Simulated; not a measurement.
Theory: DFT PBE, scalar-relativistic, plane waves, PAW. All cells share a 420 eV cutoff and Γ-centred k meshes spaced about 0.3 Å⁻¹ or finer (0.25 for metals, 2π included). Collinear spin where magnetic atoms keep a moment. Cell and atoms relax within the symmetry of the start, first on a coarse mesh.

One candidate of a structure search for TiCr2 was a cell proposed by chemical analogy (P4/nmm), with a guessed size and parallel starting moments:

```
Ti Cr
1.0
     2.98000    0.00000    0.00000
     0.00000    2.98000    0.00000
     0.00000    0.00000    9.10000
Ti Cr
2 4
Cartesian
  0.0000 1.4900 8.3417
  1.4900 0.0000 0.7583
  0.0000 1.4900 5.3083
  1.4900 0.0000 3.7917
  0.0000 1.4900 2.2750
  1.4900 0.0000 6.8250
```

Task: What does it relax into?

Result: It goes from P4/nmm at 13.5 Å³/atom to P4/nmm at 13.2 Å³/atom, with no moments. Conventional cell: a = 2.902 Å, c = 9.433 Å. Ti has 4 Cr at 2.63 Å, 8 Ti at 2.87–2.90 Å and 1 Cr at 2.96 Å; around Cr on its first site lie 8 Cr at 2.44–2.55 Å, 5 Cr at 2.83–2.90 Å and 1 Ti at 2.96 Å; Cr on its second site is surrounded by 4 Cr at 2.44 Å, 4 Ti at 2.63 Å and 5 Cr at 2.83–2.90 Å.

```cif
data_structure
_symmetry_space_group_name_H-M 'P 1'
_symmetry_Int_Tables_number 1
_cell_length_a 2.9018
_cell_length_b 2.9018
_cell_length_c 9.4326
_cell_angle_alpha 90.000
_cell_angle_beta 90.000
_cell_angle_gamma 90.000
_cell_volume 79.43
loop_
_atom_site_label
_atom_site_type_symbol
_atom_site_fract_x
_atom_site_fract_y
_atom_site_fract_z
_atom_site_occupancy
Ti1 Ti 0.00000 0.50000 0.89338 1
Ti2 Ti 0.50000 0.00000 0.10662 1
Cr1 Cr 0.00000 0.50000 0.58006 1
Cr2 Cr 0.50000 0.00000 0.41994 1
Cr3 Cr 0.00000 0.50000 0.28041 1
Cr4 Cr 0.50000 0.00000 0.71959 1
```

Task: Compare it with the best structure found for TiCr2 at this level.

Result: It lies 148 meV/atom above the lowest cell, which is no proven ground state. That cell is of the cubic Laves (C15) type. Space group Fd-3m (No. 227), cubic, a = 6.860 Å. Ti has 12 Cr at 2.84 Å and 4 Ti at 2.97 Å; around Cr lie 6 Cr at 2.43 Å and 6 Ti at 2.84 Å. Counting all near atoms (those within 1.25 times the shortest distance at each site; a plus sign parts nearer from farther groups; a slash parts the counts of unlike sites), the guess's end has Ti 13, Cr 13/8+6 and the lowest cell has Ti 16, Cr 6+6. The lowest cell has 13.5 Å³/atom and no gap on its mesh; the guess's end has none either.

A magnetic state wasn't ruled out in cells without spin, among them Fd-3m. Trial moments fell under 0.15 μB along the way in P4/nmm; another start might hold them. The guess's end is held by its symmetry and can be a saddle point. Some types were kept out of the candidates beforehand, so the set may lack a known form.

Time and hardware: 3 of the runs behind this (PBE cell relaxation; inputs of 6 atoms) needed 29 to 87 s of wall time each, on one thread of Arm Neoverse V2. Launch command: `dft run input.yaml --threads 1 --pin off --max-ram 2560MiB --backend cpu --events-out ev --progress --plain --runs-dir out`. The hosts were shared, so the times are rough. The program was a development build.
